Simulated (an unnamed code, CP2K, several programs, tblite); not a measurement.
Energy against volume for Ca₂TeS as one 4-atom ordering (P4/mmm) on the rocksalt lattice, at fixed shape and fractional coordinates, computed by several methods (PBE and r2SCAN, where shown, with plane waves in the unnamed code); the cell shown is that of r2SCAN. With free coordinates or axes held, a curve is too stiff, and on another method's shape its minimum isn't the method's own volume. The symmetry is P4/mmm (No. 123, tetragonal); a = 4.297 Å, c = 6.077 Å in the conventional setting, 28.06 Å³ an atom. S is surrounded by 6 Ca at 3.04 Å; Ca is surrounded by 2 S at 3.04 Å and 4 Te at 3.04 Å; Te is surrounded by 6 Ca at 3.04 Å; Ca is surrounded by 2 Te at 3.04 Å and 4 S at 3.04 Å. These are computed values for a spin-unpolarised cell that may be hypothetical; none is a measurement. Energies count from each curve's lowest point; fits are third-order Birch-Murnaghan.

```
S Ca Te
1.0
     4.29734    0.00000    0.00000
     0.00000    4.29734    0.00000
     0.00000    0.00000    6.07693
S Ca Te
1 2 1
Direct
  0.00000 0.00000 0.00000
  0.00000 0.00000 0.50000
  0.50000 0.50000 0.00000
  0.50000 0.50000 0.50000
```

GFN1-xTB (tblite), on the shape of the cell shown, as a cluster of 32 atoms at the zone centre:

| V (Å³/atom) | E (meV/atom) |
| --- | --- |
| 24.689 | 0.00 |
| 26.372 | 7.89 |
| 28.056 | 49.29 |
| 29.739 | 112.79 |
| 31.423 | 190.94 |

This method gives a far smaller gap than DFT in a full basis, or none.
The lowest point is an end point, so the minimum isn't bracketed.

PBE/SZV (CP2K), on the shape of its own relaxed cell:

| V (Å³/atom) | E (meV/atom) |
| --- | --- |
| 31.268 | 11.88 |
| 32.266 | 2.80 |
| 33.264 | 0.00 |
| 34.262 | 2.39 |
| 35.260 | 9.29 |

V₀ = 33.27 Å³ an atom and B₀ = 28 GPa.

**Question.** PBE/DZVP (CP2K), on the shape of its own relaxed cell, gives
```csv
V (Å³/atom),E (meV/atom)
26.801,15.56
27.656,3.65
28.511,0.00
29.367,3.45
30.222,12.99
```
What equilibrium volume and bulk modulus follow?

**Answer.** V₀ = 28.50 Å³ an atom and B₀ = 44 GPa.

light PBE (260 eV, its own mesh), on the shape of the cell shown:

| V (Å³/atom) | E (meV/atom) |
| --- | --- |
| 25.811 | 86.63 |
| 26.934 | 35.25 |
| 28.056 | 13.36 |
| 29.178 | 0.00 |
| 30.300 | 17.32 |
| 31.423 | 22.89 |

The points scatter about a smooth fit, as a low cutoff and a light mesh can make them, so no fit is quoted.

GFN2-xTB (tblite), on the shape of the cell shown, as a cluster of 32 atoms at the zone centre:

| V (Å³/atom) | E (meV/atom) |
| --- | --- |
| 24.689 | 209.53 |
| 26.372 | 144.63 |
| 28.056 | 39.38 |
| 29.739 | 14.94 |
| 31.423 | 0.00 |

This method gives a far smaller gap than DFT in a full basis, or none.
The lowest point is an end point, so the minimum isn't bracketed.

No spin-orbit coupling is included; it can move band edges with weight on the heavy atoms by tenths of an eV.

Wall times, where recorded: PBE single point in the unnamed code (6 runs, 4 atoms), 0.45 to 0.6 s each on 2 threads. They ran on Arm Neoverse V2. The hosts were shared, so the times are rough. The unnamed code was a development build.
